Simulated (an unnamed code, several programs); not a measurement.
Sc3BN4 as one 8-atom ordering (P3m1) on the wurtzite lattice (no longer in that coordination), relaxed with PBE in the unnamed code (plane waves, PAW): the symmetry is P3m1 (No. 156, trigonal); conventional cell a = 3.394 Å, c = 10.152 Å, 12.66 Å³ an atom. B has 4 N at 1.43–2.01 Å; Sc has 4 N at 2.08–2.10 Å; Sc has 5 N at 2.03–2.42 Å; Sc has 4 N at 2.08–2.13 Å; N has 1 B at 1.43 Å and 3 Sc at 2.03 Å; N has 4 Sc at 2.08–2.10 Å; N has 4 Sc at 2.08–2.12 Å; N has 3 B at 2.01 Å and 2 Sc at 2.13–2.42 Å. The cell was then scaled with its shape and fractional coordinates held, which makes it stiffer than a relaxed compression. No spin polarisation. The prototype was imposed, so other structures may be more stable.

```tsv
V (Å³/atom)	E (meV/atom)
11.903	24.61
12.663	0.00
13.043	5.30
13.423	20.22
```

**Question.** Pass a cubic E = c₀ + c₁u + c₂u² + c₃u³, with u = V − 12.758 Å³, through these points.

**Answer.** c₀ = 0.34, c₁ = +7.140, c₂ = 37.433, c₃ = -4.8218 (meV and Å³).

**Question.** Where is the minimum, and what bulk modulus follows?

**Answer.** dE/du = 0 at u = -0.094, so V₀ = 12.66 Å³. B = V₀ d²E/dV² = 12.66 × (2c₂ + 6c₃u) = 12.66 × 77.576 = 982 meV/Å³, and 1 meV/Å³ is 0.16022 GPa: 157 GPa. A third-order Birch-Murnaghan fit to all five points gives 12.66 Å³ and 156 GPa.

**Question.** Predict the energy and the pressure at the withheld volume, 12.283 Å³.

**Answer.** With u = -0.475: E ≈ 5.91 meV and P = −dE/dV ≈ +5.08 GPa. The run gives 5.80 meV and, from its stress, +5.05 GPa.

Time and hardware: 5 of the runs behind this (PBE single point; inputs of 8 atoms) took 6.5 to 8.2 s of wall time each (median 6.8 s), on 2 threads of Arm Neoverse N1. Launch command: `dft run input.yaml --threads 2 --pin off --max-ram 3686MiB --backend cpu --events-out ev --progress --plain --runs-dir out`. The hosts were shared with other jobs. The unnamed code was a development build.
